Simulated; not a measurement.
**All-electron card of CsBr**

```
Cs Br
1.0
     0.00000    3.69216    3.69216
     3.69216    0.00000    3.69216
     3.69216    3.69216    0.00000
Cs Br
1 1
Direct
  0.00000 0.00000 0.00000
  0.50000 0.50000 0.50000
```

Atom numbers follow the list: Cs1, Br2.

The cell was built from the rocksalt type and relaxed in the same program, and has space group Fm-3m; it needn't be a known or the stable phase.

Spin–orbit coupling is left out, though it moves levels of the heavy atoms by tenths of an eV or more.

Levels of theory: DFT, PBE, all-electron LAPW, scalar-relativistic; DFT, PBE, PAW with the program's default frozen-core files, scalar-relativistic.

For LAPW: a Γ-centred 10×10×10 k mesh, Fermi–Dirac smearing of 0.03 eV, basis error target 1 meV/atom, no spin polarisation. PAW takes a cutoff of 420 eV at this cell. The runs share mesh, smearing and spin set-up. Values come from LAPW unless marked.

* Band gap: 4.28 eV, direct at Γ
* Löwdin charges (with 0.06 e of the cell spilling out of the atomic basis, so their sizes and signs hang on that basis): Cs1 0.79, Br2 -0.73 e
* Bader charges (from the PAW run): Cs1 +0.83, Br2 -0.83 e
* Volume per atom: 50.33 Å³
* Pressure at this cell: 0.03 GPa

Run times: of two timed runs behind this (inputs of 2 atoms), the shorter took 15 s of wall time and the longer 17 s, on one thread (processor not recorded). The program was a development build.
